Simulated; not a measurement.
**GaBi: the cell at several levels of theory**

One table from this session's results is given with a row withheld; the runs are named, their logs left out.

Code: an electronic-structure code. PAW datasets, plane waves, zero pressure. Simulation only: spin-unpolarised, and no claim that this is the phase found in nature.

### Starting point

In-plane lattice: a = 4.369 Å, b = 4.369 Å, γ = 120.0°; thickness between the outer nuclei 0.40 Å. Ga has 3 Bi at 2.55 Å; Bi has 3 Ga at 2.55 Å.

As a file:

```xyz
2
Lattice="4.3694 0.0000 0.0000 -2.1847 3.7840 0.0000 0.0000 0.0000 16.0000" Properties=species:S:1:pos:R:3 pbc="T T F"
Ga    0.0000    2.5226    8.0000
Bi    2.1847    1.2613    8.4000
```
The sheet repeats along a and b alone.

Set-up of the first run:

The input, input.yaml:

```yaml
crystal:
  lattice:
    - [4.3693527562, 0.0, 0.0]
    - [-2.1846763781, 3.783970485, 0.0]
    - [0.0, 0.0, 16.0]
  atoms:
    - { symbol: Ga, position: [0.3333333333, 0.6666666667, 0.5] }
    - { symbol: Bi, position: [0.6666666667, 0.3333333333, 0.525] }
  periodic: [true, true, false]
kpoints:
  mp_grid: { grid: [6, 6, 1] }
hamiltonian:
  xc: pbe
scf:
  occupations: { method: fermi_dirac, width: 0.02 }
relax:
  f_tol: 0.005
  cell: {}
output:
  write_density: true
  write_potential: true
  elf: true
  volumetric_format: npy
```

Steps of the session up to this table: Relaxing with PBE; Relaxation with r2SCAN; Relaxing with PBEsol; Relaxation with LDA; Relaxation with HSE06.

One table of the session follows, with a row left open; its other results are not shown here.

```
 level  a (Å)  area (Å²/atom)
   PBE      ?               ?
r2SCAN  4.460           8.612
PBEsol  4.445           8.557
   LDA  4.399           8.381
 HSE06  4.461           8.615
```

Estimate the missing values for PBE.

As computed: a (Å): 4.526; area (Å²/atom): 8.870. In the column «a (Å)» it is the highest.

The first relaxation changed the area by +7.3 % from the start. The area runs from LDA (least) to PBE (most), a spread of 5.8 %, or 2.9 % in length if all axes shared it alike.

Caveats from the session: Warnings in the runs' records: band table not solved further, slab cell height set, xc potential rough in thin density.

Wall time of the runs with 2 atoms in the input: r2SCAN relaxation, 8 s; PBE relaxation, 9 s; PBEsol relaxation, 28 s; LDA relaxation, 41 s; HSE06 relaxation, 2 min. They ran on one NVIDIA H100 GPU, with 2 threads of AMD EPYC 7R13 (Zen 3). This isn't a like-for-like benchmark. The hosts were shared, so the times are rough. The program was a development build.
